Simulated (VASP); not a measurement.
Write the native input for VASP 6.6.1 that does the following.

```yaml
Task: single point
Functional: PBE
Potentials_or_basis: VASP PAW PBE potentials, release 64 (F, K_sv)
Cutoff: 520 eV
k_mesh: 1 × 1 × 1
Occupations: gaussian, width 0.01 eV
Spin: no spin polarisation
Further_INCAR_settings: ALGO = Normal; EDIFF = 1e-07; NBANDS = 15
```

The structure of FK lies in POSCAR:

```
KF
1.0
   11.0000000000      0.0000000000      0.0000000000
    0.0000000000     10.0000000000      0.0000000000
    0.0000000000      0.0000000000     10.0000000000
F K
1 1
Direct
    0.5858500000      0.4688700000      0.5502350000
    0.4165136400      0.5353300000      0.4565650000
```

One way to write it, as run:

INCAR

```
  PREC = Accurate
  ENCUT = 520
  EDIFF = 1E-7
  ISMEAR = 0
  SIGMA = 0.01
  LREAL = False
  LASPH = True
  NELM = 100
  ALGO = Normal
  ISIF = 2
  LWAVE = False
  LCHARG = False
  GGA = PE
  NBANDS = 15
```

KPOINTS

```
Automatic mesh
0
Gamma
  1 1 1
```

Potentials or basis: VASP PAW PBE potentials, release 64 (F, K_sv).

Command:

```bash
$ cat potpaw_PBE.64/F/POTCAR potpaw_PBE.64/K_sv/POTCAR > POTCAR
$ mpirun -np 1 vasp_gam > vasp.out
```

Results of the run:

```
Largest force                   : 0.011 eV/Å
Gap between the frontier levels : 3.48 eV
```

It took 2.8 min on 1 thread of Intel(R) Xeon(R) Platinum 8375C CPU @ 2.90GHz (Ice Lake) (shared host), peak memory 0.91 GiB.
